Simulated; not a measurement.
**Band structure of MnN**

```
Mn N
1.0
     0.00000    2.05337    2.05337
     2.05337    0.00000    2.05337
     2.05337    2.05337    0.00000
Mn N
1 1
Direct
  0.00000 0.00000 0.00000
  0.50000 0.50000 0.50000
```

Atom numbers follow the list: Mn1, N2.

The structure comes from a relaxation in the same program, started in the rocksalt type, and has space group Fm-3m. Whether it is a known phase or the ground state wasn't checked.

The magnetic state is the one reached from the start moments; no search over orders was made, so it needn't be the ground state.

Theory: DFT, PBE, all-electron LAPW, scalar-relativistic.

The runs use a Γ-centred 14×14×14 k mesh, Fermi–Dirac smearing of 0.05 eV, basis error target 0.25 meV/atom, spin-polarised from start moments Mn1 4 μB, ending with a cell moment of 2.82 μB.

Points in fractions of the reciprocal vectors of this cell: Γ (0, 0, 0), X (0.5, 0, 0.5), U (0.625, 0.25, 0.625), K (0.375, 0.375, 0.75), L (0.5, 0.5, 0.5), W (0.5, 0.25, 0.75). The path joins them by straight lines in the order Γ–X–U–K–Γ–L–W–X; legs that retrace an earlier one aren't tabulated. Energies are in eV from the Fermi level.

(1) Metal or insulator at this level of theory?

(2) Tabulate bands 11 to 15 of the spin-up channel, counted from the lowest band of the run, along the path.

Answers

(1) No gap opens: metallic or semimetallic.

(2) 
| k (1/Å) | point | band 11 | band 12 | band 13 | band 14 | band 15 |
| --- | --- | --- | --- | --- | --- | --- |
| 0.00 | Γ | -2.41 | -1.73 | -1.73 | -1.73 | 5.64 |
| 0.22 |  | -2.37 | -1.53 | -1.53 | -0.69 | 6.05 |
| 0.44 |  | -2.29 | -1.16 | -1.16 | 0.22 | 7.12 |
| 0.66 |  | -2.16 | -0.91 | -0.91 | 0.76 | 8.45 |
| 0.87 |  | -2.01 | -0.91 | -0.91 | 0.95 | 9.36 |
| 1.09 |  | -1.88 | -1.15 | -1.15 | 0.78 | 9.14 |
| 1.31 |  | -1.79 | -1.49 | -1.49 | 0.37 | 8.48 |
| 1.53 | X | -1.75 | -1.66 | -1.66 | 0.13 | 8.22 |
| 1.61 |  | -1.66 | -1.65 | -1.64 | 0.14 | 8.27 |
| 1.68 |  | -1.68 | -1.62 | -1.36 | 0.16 | 8.42 |
| 1.76 |  | -1.70 | -1.58 | -0.99 | 0.18 | 8.65 |
| 1.84 |  | -1.73 | -1.52 | -0.56 | 0.19 | 8.93 |
| 1.92 |  | -1.77 | -1.45 | -0.12 | 0.20 | 9.24 |
| 1.99 |  | -1.82 | -1.37 | 0.20 | 0.34 | 9.53 |
| 2.07 | U | -1.88 | -1.27 | 0.19 | 0.79 | 9.76 |
| 2.20 |  | -1.90 | -1.25 | 0.18 | 0.97 | 9.97 |
| 2.34 |  | -1.91 | -1.29 | 0.18 | 1.04 | 10.36 |
| 2.47 |  | -1.92 | -1.34 | 0.19 | 1.05 | 10.71 |
| 2.61 |  | -1.92 | -1.34 | 0.19 | 1.05 | 10.71 |
| 2.74 |  | -1.91 | -1.29 | 0.18 | 1.04 | 10.36 |
| 2.87 |  | -1.90 | -1.25 | 0.18 | 0.97 | 9.97 |
| 3.01 | K | -1.88 | -1.27 | 0.19 | 0.79 | 9.76 |
| 3.24 |  | -2.09 | -0.99 | 0.09 | 2.02 | 9.76 |
| 3.47 |  | -1.78 | -0.77 | -0.06 | 2.80 | 9.33 |
| 3.70 |  | -1.85 | -0.70 | -0.27 | 2.84 | 8.85 |
| 3.94 |  | -2.18 | -0.83 | -0.55 | 2.10 | 8.11 |
| 4.17 |  | -2.57 | -1.13 | -0.90 | 0.86 | 7.08 |
| 4.40 |  | -2.73 | -1.51 | -1.32 | -0.57 | 6.07 |
| 4.63 | Γ | -2.41 | -1.73 | -1.73 | -1.73 | 5.64 |
| 4.82 |  | -2.93 | -1.76 | -1.02 | -1.02 | 5.93 |
| 5.01 |  | -3.00 | -1.77 | -0.04 | -0.04 | 6.63 |
| 5.20 |  | -2.79 | -1.68 | 0.91 | 0.91 | 7.32 |
| 5.39 |  | -2.52 | -1.49 | 1.77 | 1.77 | 7.50 |
| 5.58 |  | -2.25 | -1.25 | 2.46 | 2.46 | 7.08 |
| 5.77 |  | -2.06 | -1.04 | 2.92 | 2.92 | 6.54 |
| 5.96 | L | -1.99 | -0.95 | 3.08 | 3.08 | 6.31 |
| 6.11 |  | -1.99 | -0.97 | 2.83 | 2.99 | 6.63 |
| 6.26 |  | -2.01 | -1.03 | 2.25 | 2.71 | 7.40 |
| 6.42 |  | -2.03 | -1.12 | 1.58 | 2.27 | 8.38 |
| 6.57 |  | -2.06 | -1.21 | 0.91 | 1.73 | 9.45 |
| 6.73 |  | -1.96 | -1.32 | 0.32 | 1.18 | 10.52 |
| 6.88 |  | -1.82 | -1.48 | -0.13 | 0.76 | 11.34 |
| 7.04 | W | -1.74 | -1.66 | -0.32 | 0.60 | 11.28 |
| 7.15 |  | -1.66 | -1.63 | -0.34 | 0.57 | 11.02 |
| 7.26 |  | -1.66 | -1.59 | -0.41 | 0.48 | 10.41 |
| 7.37 |  | -1.66 | -1.58 | -0.55 | 0.37 | 9.72 |
| 7.47 |  | -1.66 | -1.60 | -0.80 | 0.26 | 9.10 |
| 7.58 |  | -1.66 | -1.63 | -1.16 | 0.19 | 8.62 |
| 7.69 |  | -1.66 | -1.65 | -1.55 | 0.15 | 8.32 |
| 7.80 | X | -1.75 | -1.66 | -1.66 | 0.13 | 8.22 |

The run behind this (2 atoms in its input) took 27 s on one thread (processor not recorded). Command: `dft run input.yaml --threads 1 --pin off --max-ram 3072MiB --backend cpu --events-out ev --progress --plain --runs-dir out`. The program was a development build.
